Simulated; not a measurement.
Computed with an electronic-structure code, DFT PBE, scalar-relativistic, plane waves, PAW. Several structures of Al4Pt were relaxed, and the powder pattern of one of them was computed from 10° to 70° in 2θ (λ = 1.5406 Å; lines under 1 % are left out).

Cu Kα1 powder pattern (kinematic, no thermal factors).
2θ (°) (relative intensity): 21.61 (100), 30.75 (4), 37.90 (49), 44.04 (39), 49.57 (23), 54.67 (1), 59.47 (27), 64.05 (6), 68.45 (13)

Task: Which structure gives it?
A.

```cif
data_structure
_symmetry_space_group_name_H-M 'Im-3m'
_symmetry_Int_Tables_number 229
_cell_length_a 5.8108
_cell_length_b 5.8108
_cell_length_c 5.8108
_cell_angle_alpha 90.000
_cell_angle_beta 90.000
_cell_angle_gamma 90.000
_cell_volume 196.20
loop_
_atom_site_label
_atom_site_type_symbol
_atom_site_symmetry_multiplicity
_atom_site_Wyckoff_symbol
_atom_site_fract_x
_atom_site_fract_y
_atom_site_fract_z
_atom_site_occupancy
Al1 Al 8 c 0.25000 0.25000 0.25000 1
Pt1 Pt 2 a 0.00000 0.00000 0.00000 1
```

B.

```cif
data_structure
_symmetry_space_group_name_H-M 'F-43m'
_symmetry_Int_Tables_number 216
_cell_length_a 7.2281
_cell_length_b 7.2281
_cell_length_c 7.2281
_cell_angle_alpha 90.000
_cell_angle_beta 90.000
_cell_angle_gamma 90.000
_cell_volume 377.63
loop_
_atom_site_label
_atom_site_type_symbol
_atom_site_symmetry_multiplicity
_atom_site_Wyckoff_symbol
_atom_site_fract_x
_atom_site_fract_y
_atom_site_fract_z
_atom_site_occupancy
Al1 Al 16 e 0.37493 0.37493 0.12507 1
Pt1 Pt 4 b 0.50000 0.00000 0.00000 1
```

C.

```cif
data_structure
_symmetry_space_group_name_H-M 'P-3m1'
_symmetry_Int_Tables_number 164
_cell_length_a 2.9092
_cell_length_b 2.9092
_cell_length_c 11.0180
_cell_angle_alpha 90.000
_cell_angle_beta 90.000
_cell_angle_gamma 120.000
_cell_volume 80.76
loop_
_atom_site_label
_atom_site_type_symbol
_atom_site_symmetry_multiplicity
_atom_site_Wyckoff_symbol
_atom_site_fract_x
_atom_site_fract_y
_atom_site_fract_z
_atom_site_occupancy
Al1 Al 2 d 0.33333 0.66667 0.81526 1
Al2 Al 2 d 0.33333 0.66667 0.39408 1
Pt1 Pt 1 a 0.00000 0.00000 0.00000 1
```

D.

```cif
data_structure
_symmetry_space_group_name_H-M 'P-6m2'
_symmetry_Int_Tables_number 187
_cell_length_a 4.2954
_cell_length_b 4.2954
_cell_length_c 5.4552
_cell_angle_alpha 90.000
_cell_angle_beta 90.000
_cell_angle_gamma 120.000
_cell_volume 87.17
loop_
_atom_site_label
_atom_site_type_symbol
_atom_site_symmetry_multiplicity
_atom_site_Wyckoff_symbol
_atom_site_fract_x
_atom_site_fract_y
_atom_site_fract_z
_atom_site_occupancy
Al1 Al 2 h 0.33333 0.66667 0.23609 1
Al2 Al 1 e 0.66667 0.33333 0.00000 1
Al3 Al 1 b 0.00000 0.00000 0.50000 1
Pt1 Pt 1 f 0.66667 0.33333 0.50000 1
```

Result: A. Its strongest line, at 2θ = 21.61°, has d = λ/(2 sin θ) = 4.109 Å and is the (1 1 0) reflection of the conventional Im-3m cell with a = 5.811 Å. The others have their strongest lines at 41.4° (B); 36.6° (C); 23.9° (D).

The cells needn't be stable.
